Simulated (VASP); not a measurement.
# MgSe in VASP: one cell, several levels of theory, part 2 of 2

VASP 6.6.1, plane waves, PAW. Earlier steps stand in the parts before.

## (3) Single point with r2SCAN

Contents of INCAR:

```
ENCUT = 520.000000
SIGMA = 0.010000
EDIFF = 1.00e-07
ALGO = Normal
METAGGA = R2SCAN
PREC = Accurate
IBRION = -1
ISIF = 2
ISMEAR = 0
NBANDS = 11
NELM = 120
NSW = 0
LASPH = .TRUE.
LCHARG = .FALSE.
LWAVE = .FALSE.
LREAL = .FALSE.
```

Contents of KPOINTS:

```
KPOINTS created by Atomic Simulation Environment
0
Gamma
8 8 8
0 0 0
```

Contents of KPOINTS_OPT:

```
special points
6
Reciprocal
0.0000000000 0.0000000000 0.0000000000 1
0.5000000000 0.0000000000 0.5000000000 1
0.6250000000 0.2500000000 0.6250000000 1
0.3750000000 0.3750000000 0.7500000000 1
0.5000000000 0.5000000000 0.5000000000 1
0.5000000000 0.2500000000 0.7500000000 1
```

Contents of POSCAR:

```
Mg Se
 1.0000000000000000
    -0.0321055607000000    2.7041638154999998    2.7041638154999998
     2.7041638154999998   -0.0321055607000000    2.7041638154999998
     2.7041638154999998    2.7041638154999998   -0.0321055607000000
 Mg  Se
   1   1
Cartesian
  0.0000000000000000  0.0000000000000000  0.0000000000000000
  2.6881110351500004  2.6881110351500004  2.6881110351500004
```

The run is started by

```
$ mpirun -np 1 vasp_std
```

Standard output, without the iteration lines:

```text
POSCAR found type information on POSCAR MgSe
 POSCAR found :  2 types and       2 ions
 -----------------------------------------------------------------------------
|                                                                             |
|                                                                             |
|     You enforced a specific xc type in the INCAR file but a different       |
|     I HOPE YOU KNOW WHAT YOU ARE DOING!                                     |
|                                                                             |
 -----------------------------------------------------------------------------

 LDA part: xc-table for (None), standard interpolation
 POSCAR, INCAR and KPOINTS ok, starting setup
 FFT: planning ... GRIDC
 FFT: planning ... GRID_SOFT
 FFT: planning ... GRID
 WAVECAR not read
 entering main loop
 Start KPOINTS_OPT (optional k-point list driver)
k-point batch [1-6\6]
```

OSZICAR:

```text
N       E                     dE             d eps       ncg     rms          rms(c)
DAV:   1     0.958241072913E+01    0.95824E+01   -0.35809E+03  1518   0.610E+02
DAV:   2    -0.211106644565E+02   -0.30693E+02   -0.28847E+02  1743   0.971E+01
DAV:   3    -0.227047425825E+02   -0.15941E+01   -0.15910E+01  1781   0.241E+01
DAV:   4    -0.227129135843E+02   -0.81710E-02   -0.81706E-02  1586   0.203E+00
DAV:   5    -0.227129676364E+02   -0.54052E-04   -0.54052E-04  1725   0.168E-01    0.343E+00
DAV:   6    -0.213884745383E+02    0.13245E+01   -0.83125E-01  1490   0.472E+00    0.249E+00
DAV:   7    -0.213735109790E+02    0.14964E-01   -0.21154E-01  1601   0.223E+00    0.102E+00
DAV:   8    -0.213759154694E+02   -0.24045E-02   -0.73006E-03  1629   0.605E-01    0.163E-01
DAV:   9    -0.213758667291E+02    0.48740E-04   -0.14867E-03  1667   0.191E-01    0.111E-01
DAV:  10    -0.213758631637E+02    0.35654E-05   -0.49473E-05  1598   0.475E-02    0.181E-02
DAV:  11    -0.213758613535E+02    0.18102E-05   -0.22045E-05  1604   0.223E-02    0.221E-03
DAV:  12    -0.213758614066E+02   -0.53075E-07   -0.35847E-07  1705   0.399E-03
   1 F= -.21375861E+02 E0= -.21375861E+02  d E =-.599568E-15
       N       E                     dE             ncg
DAV:   1     0.136751028855E+04   -0.13504E+04      140
DAV:   2     0.121275430380E+04   -0.15476E+03      161
DAV:   3     0.120652859371E+04   -0.62257E+01      159
DAV:   4     0.120649690958E+04   -0.31684E-01      158
DAV:   5     0.120649668692E+04   -0.22266E-03      173
DAV:   6     0.120649668402E+04   -0.28972E-05      152
DAV:   7     0.120649668398E+04   -0.41961E-07      170
```

From OUTCAR:

```text
k-points           NKPTS =     65   k-points in BZ     NKDIM =     65   number of bands    NBANDS=     11

   NELECT =       8.0000    total number of electrons

   dimension x,y,z NGX =    28 NGY =   28 NGZ =   28
   dimension x,y,z NGXF=    56 NGYF=   56 NGZF=   56

  energy-cutoff  :      520.00
  volume of cell :       40.25
      direct lattice vectors                 reciprocal lattice vectors
    -0.032105561  2.704163815  2.704163815    -0.181639322  0.183821772  0.183821772
     2.704163815 -0.032105561  2.704163815     0.183821772 -0.181639322  0.183821772
     2.704163815  2.704163815 -0.032105561     0.183821772  0.183821772 -0.181639322

 k-points in reciprocal lattice and weights: KPOINTS created by Atomic Simulation Env
   0.00000000  0.00000000  0.00000000       0.002
   0.12500000  0.00000000  0.00000000       0.012
   0.25000000  0.00000000  0.00000000       0.012
   0.37500000  0.00000000  0.00000000       0.012
   0.50000000  0.00000000  0.00000000       0.006
   0.12500000  0.12500000  0.00000000       0.012
   0.25000000  0.12500000 -0.00000000       0.023
   0.37500000  0.12500000  0.00000000       0.023
[... 57 more k-points ...]

 E-fermi :   3.1854

 k-point     1 :       0.0000    0.0000    0.0000
  band No.  band energies     occupation
      1     -10.4025      2.00000
      2       2.9617      2.00000
      3       2.9617      2.00000
      4       3.1368      2.00000
      5       6.5515      0.00000
      6      10.9436      0.00000
      7      10.9436      0.00000
      8      11.2518      0.00000
      9      13.6038      0.00000
     10      13.6038      0.00000
     11      14.9872      0.00000

 k-point     2 :       0.1250    0.0000    0.0000
  band No.  band energies     occupation
      1     -10.2648      2.00000
      2       1.8298      2.00000
      3       2.8627      2.00000
      4       3.0091      2.00000
      5       7.4493      0.00000
      6      10.7284      0.00000
      7      11.1993      0.00000
      8      11.4410      0.00000
      9      12.6491      0.00000
     10      12.7538      0.00000
     11      14.9011      0.00000

 k-point     3 :       0.2500    0.0000    0.0000
  band No.  band energies     occupation
      1      -9.8961      2.00000
      2      -0.0009      2.00000
      3       2.6469      2.00000
      4       2.7696      2.00000
      5       7.9485      0.00000
      6      10.7096      0.00000
      7      10.8381      0.00000
      8      11.5840      0.00000
      9      13.1962      0.00000
     10      13.4950      0.00000
     11      14.1196      0.00000

 k-point     4 :       0.3750    0.0000    0.0000
  band No.  band energies     occupation
      1      -9.4560      2.00000
      2      -1.4457      2.00000
      3       2.4571      2.00000
      4       2.5597      2.00000
      5       7.7150      0.00000
      6       9.9783      0.00000
      7      10.1193      0.00000
      8      12.8063      0.00000
      9      14.3097      0.00000
     10      15.1814      0.00000
     11      15.5574      0.00000

 k-point     5 :       0.5000    0.0000    0.0000
  band No.  band energies     occupation
      1      -9.2430      2.00000
      2      -2.0082      2.00000
      3       2.3846      2.00000
      4       2.4796      2.00000
      5       7.5897      0.00000
      6       9.7150      0.00000
      7       9.8641      0.00000
      8      12.7707      0.00000
      9      15.5293      0.00000
     10      17.8228      0.00000
     11      17.8347      0.00000

 k-point     6 :       0.1250    0.1250    0.0000
  band No.  band energies     occupation
      1     -10.2175      2.00000
      2       1.9133      2.00000
      3       2.5965      2.00000
      4       2.7285      2.00000
      5       7.8334      0.00000
      6      10.0629      0.00000
      7      11.3205      0.00000
      8      11.6872      0.00000
      9      11.8673      0.00000
     10      13.8734      0.00000
     11      15.8461      0.00000

 k-point     7 :       0.2500    0.1250   -0.0000
  band No.  band energies     occupation
      1      -9.9246      2.00000
      2       0.5108      2.00000
      3       2.3663      2.00000
      4       2.4489      2.00000
      5       8.5192      0.00000
      6       9.8604      0.00000
      7      10.2534      0.00000
      8      11.9328      0.00000
      9      12.9385      0.00000
     10      14.2759      0.00000
     11      15.5411      0.00000

 k-point     8 :       0.3750    0.1250    0.0000
  band No.  band energies     occupation
      1      -9.5018      2.00000
      2      -0.9542      2.00000
      3       2.0457      2.00000
      4       2.2350      2.00000
      5       8.3240      0.00000
      6       9.4771      0.00000
      7      11.0756      0.00000
      8      11.4023      0.00000
      9      14.2970      0.00000
     10      15.5741      0.00000
     11      16.1981      0.00000

 k-point     9 :       0.5000    0.1250   -0.0000
  band No.  band energies     occupation
      1      -9.1981      2.00000
      2      -1.7740      2.00000
      3       1.7169      2.00000
      4       2.2362      2.00000
      5       8.2232      0.00000
      6       9.2060      0.00000
      7      10.4381      0.00000
      8      13.3846      0.00000
      9      14.3695      0.00000
     10      16.8215      0.00000
     11      17.8780      0.00000

 k-point    10 :      -0.3750    0.1250   -0.0000
  band No.  band energies     occupation
      1      -9.2721      2.00000
      2      -1.5868      2.00000
      3       1.5715      2.00000
      4       2.4337      2.00000
      5       8.4226      0.00000
      6       9.3794      0.00000
      7      10.2479      0.00000
      8      13.3218      0.00000
      9      14.8589      0.00000
     10      15.1722      0.00000
     11      17.2094      0.00000

 k-point    11 :      -0.2500    0.1250    0.0000
  band No.  band energies     occupation
      1      -9.6536      2.00000
      2      -0.5063      2.00000
      3       1.7114      2.00000
      4       2.7369      2.00000
      5       8.7407      0.00000
      6      10.0718      0.00000
      7      10.5543      0.00000
      8      11.4459      0.00000
      9      13.0517      0.00000
     10      15.2799      0.00000
     11      15.9404      0.00000

 k-point    12 :      -0.1250    0.1250    0.0000
  band No.  band energies     occupation
      1     -10.0515      2.00000
      2       0.8921      2.00000
      3       2.2245      2.00000
      4       2.9784      2.00000
      5       8.4002      0.00000
      6      10.3854      0.00000
      7      11.1114      0.00000
      8      11.3583      0.00000
      9      11.7831      0.00000
     10      13.8428      0.00000
     11      15.8830      0.00000

 k-point    13 :       0.2500    0.2500    0.0000
  band No.  band energies     occupation
      1      -9.7277      2.00000
      2       0.3123      2.00000
      3       1.8827      2.00000
      4       2.0268      2.00000
      5       7.7842      0.00000
      6       8.7273      0.00000
      7      11.3273      0.00000
      8      13.3654      0.00000
      9      13.4741      0.00000
     10      14.6454      0.00000
     11      17.5000      0.00000

 k-point    14 :       0.3750    0.2500   -0.0000
  band No.  band energies     occupation
      1      -9.3842      2.00000
      2      -0.5713      2.00000
      3       1.3875      2.00000
      4       1.7834      2.00000
      5       7.2734      0.00000
      6       8.7639      0.00000
      7      11.7886      0.00000
      8      12.9718      0.00000
      9      14.9313      0.00000
     10      16.5068      0.00000
     11      17.9006      0.00000

 k-point    15 :       0.5000    0.2500   -0.0000
  band No.  band energies     occupation
      1      -9.0799      2.00000
      2      -1.2244      2.00000
      3       0.6694      2.00000
      4       1.7808      2.00000
      5       7.2752      0.00000
      6       9.8993      0.00000
      7      11.8773      0.00000
      8      12.0948      0.00000
      9      15.7310      0.00000
     10      17.8890      0.00000
     11      18.1674      0.00000

 k-point    16 :      -0.3750    0.2500    0.0000
  band No.  band energies     occupation
      1      -9.0415      2.00000
      2      -1.2548      2.00000
      3       0.2222      2.00000
      4       2.0209      2.00000
      5       7.7149      0.00000
      6      10.6706      0.00000
      7      11.3456      0.00000
      8      12.7613      0.00000
      9      14.7125      0.00000
     10      15.5093      0.00000
     11      17.4763      0.00000

[... the tables of k-points 17 to 65 left out ...]

  Total        0.2301853      0.2301853      0.2301853      0.1450243      0.1450243      0.1450243
  in kB        9.1620624      9.1620624      9.1620624      5.7723995      5.7723995      5.7723995
  external PRESSURE =       9.1620624 kB  Pullay stress =       0.0000000 kB

 POSITION                                       TOTAL-FORCE (eV/Angst)
 -----------------------------------------------------------------------------------
      0.00000      0.00000      0.00000         0.000000     -0.000000      0.000000
      2.68811      2.68811      2.68811        -0.000000      0.000000     -0.000000
 -----------------------------------------------------------------------------------
    total drift:                                0.000000      0.000000      0.000000

  FREE ENERGIE OF THE ION-ELECTRON SYSTEM (eV)
  ---------------------------------------------------
  free  energy   TOTEN  =       -21.3758614066 eV

  energy  without entropy=      -21.3758614066  energy(sigma->0) =      -21.37586141
```

Hardware: 1 MPI rank of Intel Xeon Platinum 8488C, shared host.

The levels at the points of KPOINTS_OPT are read from vasprun.xml.

Band energies at the special points (eV, zero at the top of v, the last band that the electrons fill by count):

| point | v−1 | v | c | c+1 |
| --- | --- | --- | --- | --- |
| Γ | -0.17 | 0.00 | 3.41 | 7.81 |
| X | -2.03 | -1.87 | 2.35 | 4.40 |
| U | -3.44 | -1.67 | 3.51 | 6.92 |
| K | -3.44 | -1.67 | 3.51 | 6.92 |
| L | -0.82 | -0.82 | 4.29 | 6.46 |
| W | -3.49 | -2.65 | 5.07 | 7.60 |

The r2SCAN gap is 2.35 eV and indirect (Γ to X), with 3.41 eV as the least direct one. Pressure: 0.92 GPa; the forces vanish within 0.01 eV/Å.

## (4) What came out

This closing draws on all 2 parts.

| level | gap (eV) | pressure (GPa) | unnamed code: gap (eV) | unnamed code: pressure (GPa) |
| --- | --- | --- | --- | --- |
| PBE | 1.70 | 2.32 | 1.72 | 2.44 |
| r2SCAN | 2.35 | 0.92 | 2.39 | 1.21 |

The gap runs from 1.70 eV (PBE) to 2.35 eV (r2SCAN). The pressure is highest with PBE (2.3 GPa) and lowest with r2SCAN (0.9 GPa), which orders the cells that they would relax to. The two programs agree on the gap within 0.05 eV, far less than the spread between functionals. The two codes have different PAW datasets and cutoffs. VASP's cell holds 8 valence electrons and the unnamed code's 26.

Wall-clock times with 2 atoms in the input: PBE single point, 32 s; r2SCAN single point, 85 s. They ran on one MPI rank of Intel Xeon Platinum 8488C. The times give a sense of scale, and aren't a controlled comparison. The machines were shared with other jobs, which can slow a run.
